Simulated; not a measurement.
Crystal: CuO.

```
Cu O
1.0
     2.83633    0.00000    0.00000
    -1.41816    2.45633    0.00000
     0.00000    0.00000    2.76811
Cu O
1 1
Direct
  0.00000 0.00000 0.00000
  0.66667 0.33333 0.50000
```

Measurements of this composition are mostly on another form, of space group No. 15.

- Program: an electronic-structure code
- Task: relaxation of cell and atoms
- Functional: r2SCAN
- Potentials or basis: built-in PAW
- Cutoff: 500 eV (not typed: the program's choice for these potentials)
- k mesh: 11 × 11 × 10
- Occupations: fermi-dirac, width 0.05 eV
- Spin: no spin polarisation
- Hubbard terms: Cu d U = 5.3 eV

At the start: volume 9.64 Å³/atom.

Question: How do energy, volume and symmetry change on relaxing?

Answer: It ends after 7 steps and the volume is 9.48 Å³/atom (-1.7 %); space group P-6m2 (No. 187, to 0.05 Å).

Step by step:
```tsv
step	energy change (eV)	largest force (eV/Å)	volume (Å³)
1	0.0000	0.0000	19.29
2	-0.0254	0.0000	19.17
3	-0.0301	0.0000	18.92
4	-0.0301	0.0000	18.96
5	-0.0298	0.0000	18.96
6	-0.0298	0.0000	18.95
7	-0.0298	0.0000	18.95
```

Final structure:
```
Cu O
1.0
     2.86998    0.00000    0.00000
    -1.43499    2.48548    0.00000
     0.00000    0.00000    2.65723
Cu O
1 1
Direct
  0.00000 0.00000 0.00000
  0.66667 0.33333 0.50000
```

Caveat: the plane-wave basis is chosen anew once the cell has moved, so the energies of steps on either side of that aren't comparable; an odd number of electrons without spin polarisation forces a metal; a magnetic or distorted state may lie lower; the run has no spin polarisation; U without spin polarisation on a metal has little footing; the PAW data sets come from PBE, with cores solved anew for the run's functional, which leaves a small shift of forces and pressure.

The r2SCAN+U cell relaxation behind this (2 atoms in its input) took 31 s (wall time) on 2 threads of Arm Neoverse V2, with a peak memory of 0.41 GiB. The command was `dft run input.yaml --threads 2 --pin off --max-ram 5632MiB --backend cpu --events-out ev --progress --plain --runs-dir out`. The host was shared, and the program was a development build.
